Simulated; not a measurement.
Level of theory: DFT PBE, scalar-relativistic, plane waves, PAW, and for the lanthanide a 4f-in-core norm-conserving potential. All cells share a 690 eV cutoff and Γ-centred k meshes spaced at most about 0.3 Å⁻¹ (about 0.25 or finer for metals, 2π included). No spin polarisation.

All energies are static (0 K, no zero-point motion).

Question: Which of these relaxed structures of Sm2ZnTe3 is the lowest in energy?
A.

```
Sm Zn Te
1.0
     3.93096    2.26954    3.74067
    -3.93096    2.26954    3.74067
     0.00000   -4.53909    3.74067
Sm Zn Te
2 1 3
Cartesian
  0.0000 0.0000 7.4162
  0.0000 0.0000 3.8058
  0.0000 0.0000 0.0000
  -1.9655 1.1348 1.8703
  1.9655 1.1348 1.8703
  0.0000 -2.2695 1.8703
```

B.

```
Sm Zn Te
1.0
     5.91144    0.00000    0.00000
    -2.95572    5.11946    0.00000
     0.00000    0.00000    6.10648
Sm Zn Te
2 1 3
Cartesian
  0.0000 3.4130 0.0000
  2.9557 1.7065 0.0000
  0.0000 0.0000 0.0000
  0.0000 3.4130 3.0532
  2.9557 1.7065 3.0532
  0.0000 0.0000 3.0532
```

C.

```
Sm Zn Te
1.0
     8.11829    0.00000    0.00000
    -4.05915    7.03065    0.00000
     0.00000    0.00000    4.09201
Sm Zn Te
2 1 3
Direct
  0.33333 0.66667 0.00000
  0.66667 0.33333 0.00000
  0.00000 0.00000 0.00000
  0.50000 0.00000 0.50000
  0.50000 0.50000 0.50000
  0.00000 0.50000 0.50000
```

Answer: C. The next of these, A, lies 0.45 eV/atom higher. Forms: C P6/mmm; A R-3m; B P6/mmm. Counting Te atoms around Sm and Zn (those within 1.25 times the shortest such distance or 1.15 times the sum of covalent radii, 1.27 where that leaves under three; the shortest distance is added where it exceeds 1.18 times the sum of covalent radii): C has Sm 6, Zn 12 from 4.5 Å; A has Sm 3, Zn 6; B has Sm 2, Zn 2. All come from invented guesses.

These runs have no spin–orbit coupling, which can matter for Te. Cells relaxed within their symmetry can be saddle points. Some structure types and database cells were kept out of the candidates from the start, so a known form may be missing.

The lanthanide is trivalent by construction, without f bands, f moments or other valences.
